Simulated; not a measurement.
Computed with an electronic-structure code, DFT PBE, scalar-relativistic, plane waves, PAW. All cells share a 420 eV cutoff and Γ-centred k meshes spaced at most about 0.3 Å⁻¹ (2π included). No spin polarisation.

All energies are static (0 K, no zero-point motion).

Two relaxed structures of HfSn₂O₆:

A.

```
Hf Sn O
1.0
     3.56326    0.00000    0.00000
    -1.78163    3.08587    0.00000
     0.00000    0.00000    9.21864
Hf Sn O
1 2 6
Direct
  0.00000 0.00000 0.50000
  0.66667 0.33333 0.83210
  0.33333 0.66667 0.16790
  0.00000 0.00000 0.74635
  0.33333 0.66667 0.41677
  0.66667 0.33333 0.08376
  0.66667 0.33333 0.58323
  0.00000 0.00000 0.25365
  0.33333 0.66667 0.91624
```

B.

```
Hf Sn O
1.0
    -1.81406    1.81406    7.69458
     1.81406   -1.81406    7.69458
     1.81406    1.81406   -7.69458
Hf Sn O
1 2 6
Direct
  0.00000 0.00000 0.00000
  0.66651 0.66651 0.00000
  0.33349 0.33349 0.00000
  0.75000 0.25000 0.50000
  0.41725 0.91725 0.50000
  0.08275 0.58275 0.50000
  0.91725 0.41725 0.50000
  0.58275 0.08275 0.50000
  0.25000 0.75000 0.50000
```

Task: Which arrangement of the elements on these sites is preferred, and by what margin?

Result: A is lower, by 14 meV/atom. The two share one framework of sites and differ in which element sits where. A has Hf and Sn ordered on fluorite sites, space group P-3m1 (No. 164), 11.3 Å³/atom and a gap of 1.28 eV on its mesh; B has Hf and Sn ordered on fluorite sites, space group I4/mmm (No. 139), 11.3 Å³/atom and a gap of 0.48 eV. Counting O atoms around Hf and Sn (those within 1.25 times the shortest such distance or 1.15 times the sum of covalent radii), A and B both have Hf 8, Sn 8. In A, around Hf lie 8 O at 2.20–2.27 Å; Sn is surrounded by 8 O at 2.20–2.32 Å; O on its first site is surrounded by 3 Sn at 2.20 Å, 1 Hf at 2.27 Å and 6 O at 2.55–2.59 Å; 2 more sites not described. In B, around Hf lie 8 O at 2.22 Å; Sn has 8 O at 2.22–2.23 Å; O on a site of symmetry -4m2 has 4 Sn at 2.22 Å and 6 O at 2.57 Å; 1 more site not described. Both come from invented guesses. Shaken at random and relaxed again, A came back.

Spin–orbit coupling, which can matter for Hf, is left out. Kohn–Sham gaps at this level usually fall short of measured ones. Cells without such a test can be saddle points.
